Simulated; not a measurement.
Rocksalt SrTe, relaxed with r2SCAN. It is cubic, Fm-3m (No. 225); a = 6.706 Å in the conventional setting, 37.69 Å³ an atom. Sr is surrounded by 6 Te at 3.35 Å; Te is surrounded by 6 Sr at 3.35 Å.

The axes x, y and z are those of this cell:
```yaml
crystal:
  lattice:
    - [0.00000, 3.35276, 3.35276]
    - [3.35276, 0.00000, 3.35276]
    - [3.35276, 3.35276, 0.00000]
  atoms:
    - { symbol: Sr, position: [0.00000, 0.00000, 0.00000] }
    - { symbol: Te, position: [0.50000, 0.50000, 0.50000] }
```

Unstrained: PBE gives an indirect gap of 1.769 eV, from Γ to X; the least direct gap is 2.491 eV at X. The r2SCAN gap is indirect, 2.170 eV (Γ to X), below the direct gap of 2.908 eV at X. With HSE06 the valence top lies at Γ and the conduction bottom at X, 2.492 eV higher; the smallest vertical gap, at X, is 3.295 eV. Meshes: PBE 6×6×6, r2SCAN 6×6×6, HSE06 4×4×4. Strains are changes of length per length. After each strain the atoms were relaxed again with r2SCAN within the symmetry that the strain leaves, so tilts or polar shifts that break it weren't tested; points keep the names that they have in the unstrained zone. (Simulation; spin polarisation is off.)

Q: One strain changed the r2SCAN stress by xx +2.41, yy +2.41, zz +2.41 GPa (compression positive) and the gap by -0.159 eV (PBE), -0.158 eV (r2SCAN), -0.168 eV (HSE06). Which kind of strain was it, and roughly how large?

A: Isotropic -2.0 % on every length. The pattern of the stress gives the kind; the size needs the stiffness, so it is an estimate.

Q: One strain changed the r2SCAN stress by xx +1.96, yy +1.96, zz +1.96, xy +0.51, xz +0.51, yz +0.51 GPa (compression positive) and the gap by -0.298 eV (PBE), -0.305 eV (r2SCAN), -0.317 eV (HSE06). Which kind of strain was it, and roughly how large?

A: Uniaxial -5.0 % along [111], other directions held. The pattern of the stress gives the kind; the size needs the stiffness, so it is an estimate.

Q: One strain changed the r2SCAN stress by xx -0.53, yy -0.53, zz -3.01 GPa (compression positive) and the gap by +0.104 eV (PBE), +0.101 eV (r2SCAN), +0.113 eV (HSE06). Which kind of strain was it, and roughly how large?

A: Uniaxial +5.0 % along z, other directions held. The pattern of the stress gives the kind; the size needs the stiffness, so it is an estimate.

Q: Estimate what isotropic +1.0 % on every length does to the gap.

A: PBE: the gap goes from 1.769 to 1.839 eV (+0.070 eV). r2SCAN: the gap goes from 2.170 to 2.240 eV (+0.070 eV). HSE06: the gap goes from 2.492 to 2.566 eV (+0.074 eV). The r2SCAN energy rises by 3.5 meV an atom.

Q: One strain changed the r2SCAN stress by xx -0.44, yy -0.44, zz -0.01 GPa (compression positive) and the gap by +0.017 eV (PBE), +0.016 eV (r2SCAN), +0.018 eV (HSE06). Which kind of strain was it, and roughly how large?

A: Epitaxial +0.5 % in the xy plane, free normal strain -0.12 %. The pattern of the stress gives the kind; the size needs the stiffness, so it is an estimate.

Spin-orbit coupling is left out, which matters wherever the heavy atoms make up the band edges.

The meshes of the hybrids are coarse, so their gaps aren't converged to the digits shown.

Wall time of the runs with 2 atoms in the input: PBE single point (6 runs), 1.1 to 1.8 s each; r2SCAN single point (6 runs), 2.8 to 4.6 s each; HSE06 single point (6 runs), 28 to 35 s each. They ran on 2 threads of Arm Neoverse V1. Launch command: `dft run input.yaml --threads 2 --pin off --max-ram 2211MiB --backend cpu --events-out ev --progress --plain --runs-dir out`. Each time covers all that its run computed. The hosts were shared, and the program was a development build.
